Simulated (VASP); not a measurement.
# Mo: surface energy

Mo, slab, 19 atoms in the cell. PBE; PAW potentials Mo_sv (PBE set).

Crystal: Mo, Im-3m; Vacuum (Å): 12; k-point spacing in the plane (1/Å): 0.25; Face: (1 1 1); Atomic planes: 19; Free planes on each face: 9; Starting cell: bulk cell relaxed first with the same functional.

## Input

INCAR.step1:
```
PREC = Accurate ; ENCUT = 370
EDIFF = 1E-7 ; ISMEAR = 1
SIGMA = 0.1 ; LREAL = F
LASPH = T ; ALGO = Normal
NELM = 120 ; LWAVE = F
LCHARG = F ; GGA = PE
KPAR = 8
```

INCAR.step3, as INCAR.step1 but for:
```
+ LVHAR = T
+ LVACPOTAV = T
+ LDIPOL = T
+ IDIPOL = 3
+ DIPOL = 0.5 0.5 0.5
+ IBRION = 2
+ NSW = 80
+ EDIFFG = -0.005
+ ISIF = 2
```

KPOINTS.step1:
```
Automatic mesh
0
Gamma
  7 7 58
  0 0 0
```

KPOINTS.step2:
```
Automatic mesh
0
Gamma
  7 7 1
  0 0 0
```

POSCAR.step1:
```
Mo
1.0
    4.4652838214      0.0000000000      0.0000000000
   -2.2326419107      3.8670492245      0.0000000000
    2.2326419107      1.2890164082      0.9114722433
Mo
1
Direct
    0.0000000000      0.0000000000      0.0000000000
```

POSCAR.step2:
```
Mo
1.0
    4.4652838214      0.0000000000      0.0000000000
   -2.2326419107      3.8670492245      0.0000000000
    0.0000000000      0.0000000000     28.4065003771
Mo
19
Direct
    0.3333333333      0.1666666667      0.2112192604
    0.0000000000      0.5000000000      0.2433060092
    0.6666666667      0.8333333333      0.2753927580
    0.3333333334      0.1666666667      0.3074795069
    0.0000000001      0.5000000000      0.3395662557
    0.6666666667      0.8333333333      0.3716530046
    0.3333333334      0.1666666667      0.4037397534
    0.0000000001      0.5000000000      0.4358265023
    0.6666666668      0.8333333333      0.4679132511
    0.3333333335      0.1666666667      0.5000000000
    0.0000000002      0.5000000000      0.5320867489
    0.6666666668      0.8333333333      0.5641734977
    0.3333333335      0.1666666667      0.5962602466
    0.0000000002      0.5000000000      0.6283469954
    0.6666666669      0.8333333333      0.6604337443
    0.3333333336      0.1666666667      0.6925204931
    0.0000000002      0.5000000000      0.7246072420
    0.6666666669      0.8333333333      0.7566939908
    0.3333333336      0.1666666667      0.7887807396
```

POSCAR.step3:
```
Mo
1.0
    4.4652838214      0.0000000000      0.0000000000
   -2.2326419107      3.8670492245      0.0000000000
    0.0000000000      0.0000000000     28.4065003771
Mo
19
Selective dynamics
Direct
    0.3333333333      0.1666666667      0.2112192604  T T T
    0.0000000000      0.5000000000      0.2433060092  T T T
    0.6666666667      0.8333333333      0.2753927580  T T T
    0.3333333334      0.1666666667      0.3074795069  T T T
    0.0000000001      0.5000000000      0.3395662557  T T T
    0.6666666667      0.8333333333      0.3716530046  T T T
    0.3333333334      0.1666666667      0.4037397534  T T T
    0.0000000001      0.5000000000      0.4358265023  T T T
    0.6666666668      0.8333333333      0.4679132511  T T T
    0.3333333335      0.1666666667      0.5000000000  F F F
    0.0000000002      0.5000000000      0.5320867489  T T T
    0.6666666668      0.8333333333      0.5641734977  T T T
    0.3333333335      0.1666666667      0.5962602466  T T T
    0.0000000002      0.5000000000      0.6283469954  T T T
    0.6666666669      0.8333333333      0.6604337443  T T T
    0.3333333336      0.1666666667      0.6925204931  T T T
    0.0000000002      0.5000000000      0.7246072420  T T T
    0.6666666669      0.8333333333      0.7566939908  T T T
    0.3333333336      0.1666666667      0.7887807396  T T T
```

Commands (each step's output is kept before the next begins):
```
cat potpaw_PBE.64/Mo_sv/POTCAR > POTCAR
cp INCAR.step1 INCAR
cp KPOINTS.step1 KPOINTS
cp POSCAR.step1 POSCAR
mpirun -np 8 vasp_std > vasp.out
rm WAVECAR CHG
cp KPOINTS.step2 KPOINTS
cp POSCAR.step2 POSCAR
mpirun -np 8 vasp_std > vasp.out
rm WAVECAR CHG
cp INCAR.step3 INCAR
cp POSCAR.step3 POSCAR
mpirun -np 8 vasp_std > vasp.out
```

## Result

- Surface energy (J/m²): 2.93
- Surface energy, atoms not relaxed (J/m²): 3.30
- Work function, upper and lower face (eV): 4.00, 4.00

Work function: 4.00 eV on both faces.

Spacings from the top against the bulk: -19.8 %, -22.2 %, +12.9 %.

VASP 6.6.1 took 1078 s on 8 cores (Intel Xeon 6975P-C (Granite Rapids)), a shared host.
